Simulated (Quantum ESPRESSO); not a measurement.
# CrB (Fm-3m) in Quantum ESPRESSO: reference runs, part 2 of 2

Quantum ESPRESSO 7.5. Earlier steps stand in the parts before.

**3. Single point, PBE, collinear spin, ferromagnetic start (atoms moved at random, drawn with an rms of 0.05 Å)**

The input, pw.in:

```
&CONTROL
  calculation = 'scf'
  prefix = 'pwscf'
  outdir = './tmp'
  pseudo_dir = './pseudo'
  tprnfor = .true.
  tstress = .true.
  disk_io = 'nowf'
/
&SYSTEM
  ibrav = 0
  nat = 2
  ntyp = 2
  ecutwfc = 55
  ecutrho = 440
  nbnd = 18
  occupations = 'smearing'
  smearing = 'fd'
  degauss = 0.00367493
  nspin = 2
  starting_magnetization(1) = 0.2143
  starting_magnetization(2) = 0
/
&ELECTRONS
  conv_thr = 4d-10
  electron_maxstep = 120
  mixing_beta = 0.3
/
ATOMIC_SPECIES
Cr    51.9961 cr_pbe_v1.5.uspp.F.UPF
B     10.8100 b_pbe_v1.4.uspp.F.UPF
CELL_PARAMETERS angstrom
   0.0000000000    2.0796800000    2.0796800000
   2.0796800000    0.0000000000    2.0796800000
   2.0796800000    2.0796800000    0.0000000000
ATOMIC_POSITIONS crystal
Cr     0.5069530000    0.5067430000    0.4806720000
B      0.0038790000    0.0199680000   -0.0101220000
K_POINTS automatic
11 11 11 0 0 0
```

Potentials or basis: SSSP 1.3 efficiency PBE.

Started as:

```bash
OMP_NUM_THREADS=1 pw.x -in pw.in > pw.out
```

pw.out:

```text
This program is part of the open-source Quantum ESPRESSO suite
     for quantum simulation of materials; please cite
[... 6 lines left out ...]
     --------------------
     sticks:   dense  smooth     PW     G-vecs:    dense   smooth      PW
     Sum         931     475    151                18907     6735    1243

     Using Slab Decomposition

     bravais-lattice index     =            0
     lattice parameter (alat)  =       5.5579  a.u.
     unit-cell volume          =     121.3993 (a.u.)^3
     number of atoms/cell      =            2
     number of atomic types    =            2
     number of electrons       =        17.00
     number of Kohn-Sham states=           18
     kinetic-energy cutoff     =      55.0000  Ry
     charge density cutoff     =     440.0000  Ry
     scf convergence threshold =      4.0E-10
     mixing beta               =       0.3000
     number of iterations used =            8  plain     mixing
     Exchange-correlation=  SLA  PW   PBX  PBC
                           (   1   4   3   4   0   0   0)

     celldm(1)=   5.557896  celldm(2)=   0.000000  celldm(3)=   0.000000
     celldm(4)=   0.000000  celldm(5)=   0.000000  celldm(6)=   0.000000

     crystal axes: (cart. coord. in units of alat)
               a(1) = (   0.000000   0.707107   0.707107 )
               a(2) = (   0.707107   0.000000   0.707107 )
               a(3) = (   0.707107   0.707107   0.000000 )

     reciprocal axes: (cart. coord. in units 2 pi/alat)
               b(1) = ( -0.707107  0.707107  0.707107 )
               b(2) = (  0.707107 -0.707107  0.707107 )
               b(3) = (  0.707107  0.707107 -0.707107 )

     PseudoPot. # 1 for Cr read from file:
     cr_pbe_v1.5.uspp.F.UPF
     Pseudo is Ultrasoft + core correction, Zval = 14.0
     Generated by new atomic code, or converted to UPF format
     Using radial grid of  857 points,  6 beta functions with:
                l(1) =   0
                l(2) =   0
                l(3) =   1
                l(4) =   1
                l(5) =   2
                l(6) =   2
     Q(r) pseudized with  8 coefficients,  rinner =    0.950   0.950   0.950
                                                       0.950   0.950

     PseudoPot. # 2 for B  read from file:
     b_pbe_v1.4.uspp.F.UPF
     Pseudo is Ultrasoft + core correction, Zval =  3.0
     Generated by new atomic code, or converted to UPF format
     Using radial grid of  781 points,  4 beta functions with:
                l(1) =   0
                l(2) =   0
                l(3) =   1
                l(4) =   1
     Q(r) pseudized with  8 coefficients,  rinner =    1.100   1.100   1.100

     atomic species   valence    mass     pseudopotential
     Cr               14.00    51.99610     Cr( 1.00)
     B                 3.00    10.81000     B ( 1.00)

     Starting magnetic structure
     atomic species   magnetization
     Cr              0.214
     B               0.000

     No symmetry found

   Cartesian axes

     site n.     atom                  positions (alat units)
         1        Cr     tau(   1) = (   0.6982078   0.6983563   0.7167913  )
         2        B      tau(   2) = (   0.0069622  -0.0044145   0.0168624  )

     number of k points=   666  Fermi-Dirac smearing, width (Ry)=  0.0037

     Number of k-points >= 100: set verbosity='high' to print them.

     Dense  grid:    18907 G-vectors     FFT dimensions: (  40,  40,  40)

     Smooth grid:     6735 G-vectors     FFT dimensions: (  27,  27,  27)

     Check: negative core charge=   -0.000006
     Generating pointlists ...
     new r_m :   0.2852 (alat units)  1.5849 (a.u.) for type    1
     new r_m :   0.2852 (alat units)  1.5849 (a.u.) for type    2

     Initial potential from superposition of free atoms

     starting charge      15.9997, renormalised to      17.0000

     negative rho (up, down):  6.920E-04 4.393E-04
     Starting wfcs are   14 randomized atomic wfcs +    4 random wfcs

     Self-consistent Calculation

     iteration #  1     ecut=    55.00 Ry     beta= 0.30
     Davidson diagonalization with overlap
     ethr =  1.00E-02,  avg # of iterations =  4.9

     negative rho (up, down):  1.009E-03 9.508E-04

     total energy              =    -180.80358385 Ry
     estimated scf accuracy    <       4.43185696 Ry

     total magnetization       =     0.49 Bohr mag/cell
     absolute magnetization    =     0.67 Bohr mag/cell

     iteration #  2     ecut=    55.00 Ry     beta= 0.30
     Davidson diagonalization with overlap
     ethr =  1.00E-02,  avg # of iterations =  2.0

     negative rho (up, down):  5.217E-04 9.593E-04
[... 181 lines left out ...]
     total energy              =    -181.89628232 Ry
     estimated scf accuracy    <          2.1E-09 Ry

     total magnetization       =     0.00 Bohr mag/cell
     absolute magnetization    =     0.00 Bohr mag/cell

     iteration # 18     ecut=    55.00 Ry     beta= 0.30
     Davidson diagonalization with overlap
     ethr =  1.21E-11,  avg # of iterations =  2.1

     negative rho (up, down):  6.287E-04 6.286E-04

     Magnetic moment per site  (integrated on atomic sphere of radius R)
     atom   1 (R=0.285)  charge= 11.1385  magn= -0.0001
     atom   2 (R=0.285)  charge=  1.9666  magn=  0.0000

     End of self-consistent calculation

     Number of k-points >= 100: set verbosity='high' to print the bands.

     the Fermi energy is    16.6028 ev

!    total energy              =    -181.89628233 Ry
     estimated scf accuracy    <          7.2E-11 Ry
     smearing contrib. (-TS)   =      -0.00083710 Ry
     internal energy E=F+TS    =    -181.89544524 Ry

     The total energy is F=E-TS. E is the sum of the following terms:
     one-electron contribution =     -68.41504014 Ry
     hartree contribution      =      43.18417391 Ry
     xc contribution           =     -25.45411117 Ry
     ewald contribution        =    -131.21046783 Ry

     total magnetization       =    -0.00 Bohr mag/cell
     absolute magnetization    =     0.00 Bohr mag/cell

     convergence has been achieved in  18 iterations

     negative rho (up, down):  6.287E-04 6.286E-04

     Forces acting on atoms (cartesian axes, Ry/au):

     atom    1 type  1   force =     0.02159796    0.00582999    0.00966849
     atom    2 type  2   force =    -0.02159796   -0.00582999   -0.00966849

     Total force =     0.034466     Total SCF correction =     0.000010

     Computing stress (Cartesian axis) and pressure

     negative rho (up, down):  6.287E-04 6.286E-04
          total   stress  (Ry/bohr**3)                   (kbar)     P=        0.97
   0.00004022  -0.00000920  -0.00001524            5.92       -1.35       -2.24
  -0.00000920  -0.00001411  -0.00000416           -1.35       -2.08       -0.61
  -0.00001524  -0.00000416  -0.00000632           -2.24       -0.61       -0.93

=------------------------------------------------------------------------------=
   JOB DONE.
=------------------------------------------------------------------------------=
```

It took 8.5 min on 1 thread of Arm Neoverse V2, shared host; peak memory 0.43 GiB.

Results:

| Quantity | Value |
| --- | --- |
| Free energy | -2474.8250 eV |
| Pressure | 0.1 GPa |
| Largest force | 0.627 eV/Å |
| Band gap on the k mesh | none (metal or under the smearing width) |
| Net moment | 0.00 μB per cell |
| Absolute moment | 0.00 μB per cell |
| Valence electrons inside the program's atomic spheres | Cr 11.14; B 1.97 |

Forces in eV/Å, atoms in the order of the input:
```
Cr   0.555  0.150  0.249
B   -0.555 -0.150 -0.249
```

Levels at points of the mesh, in eV from the Fermi level:
Spin up:
```tsv
k point	band 4	band 5	band 6	band 7	band 8	band 9	band 10	band 11	band 12	band 13
(0.00, 0.00, 0.00)	-43.23	-11.81	-1.29	-1.29	-1.27	-0.54	-0.51	4.24	4.25	4.27
```
Spin down:
| k point | band 6 | band 7 | band 8 | band 9 | band 10 | band 11 |
| --- | --- | --- | --- | --- | --- | --- |
| (0.00, 0.00, 0.00) | -1.29 | -1.29 | -1.27 | -0.54 | -0.51 | 4.24 |

Caveat: the starting moments collapsed, and a magnetic state may lie lower.
